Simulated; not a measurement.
**An added C started as a split pair with an In atom in chalcopyrite AgInS2, 65 atoms, charge 0**

All numbers come from an electronic-structure code (PAW, plane waves, no spin–orbit coupling) at the single k point (¼, ¼, ¼) without its symmetry partners. The atoms were relaxed with PBEsol in a fixed cell; other functionals are single points on those atoms unless said otherwise. The valence top and gap of the host come from the perfect supercell at Γ, which can miss a band edge that doesn't fold there, PBEsol gap 0.24 eV, HSE06 gap 1.42 eV, r²SCAN gap 0.75 eV.

Cell: a = 11.606 Å, b = 11.606 Å, c = 11.327 Å, α = 90.00°, β = 90.00°, γ = 90.00°.

Nearest atoms after relaxation, from the placed atom (for vacancies from the middle of the vacant sites): S at 1.67 Å, Ag at 2.17 Å, In at 2.18 Å, Ag at 2.36 Å.

Chemical potentials μ are those of reference phases of the elements at zero temperature by the same functional (the usual solids, diamond for C, grey Sn, and the molecules H2, N2, O2, F2, Cl2, Br2 and S8).

```tsv
functional	E(defect) − E(host) − Σ nμ + q·E_VBM (eV)	monopole (eV)	alignment (eV)	formation energy at E_F = VBM (eV)	moment (μB)	wall time, shared host
PBEsol	4.46	0.00	0.00	4.46	0 (no spin)	36 s on NVIDIA GB300 (relaxation)
HSE06	5.12	0.00	0.00	5.12	0 (no spin)	50 s on NVIDIA GB300
r²SCAN	4.71	0.00	0.00	4.71	0 (no spin)	7.5 s on NVIDIA GB300
```

HSE06 one-electron levels near the gap (the ten most localised at most), from the host's valence top:

| level (eV) | spin | filling | atoms sharing it | element of the atom with most weight |
| --- | --- | --- | --- | --- |
| -0.26 | both | 2.00 | 47.8 | spread |
| -0.16 | both | 2.00 | 46.4 | spread |
| 0.50 | both | 2.00 | 7.0 | C |

r²SCAN one-electron levels near the gap (the ten most localised at most), from the host's valence top:

```csv
level (eV),spin,filling,atoms sharing it,element of the atom with most weight
-0.27,both,2.00,45.0,spread
-0.15,both,2.00,44.3,spread
0.42,both,2.00,7.6,C
```

All elements are taken at their own reference at once; growth conditions shift these energies, within the limits that competing phases set.

One k point and a cell of this size can leave errors of several tenths of an eV in such numbers.
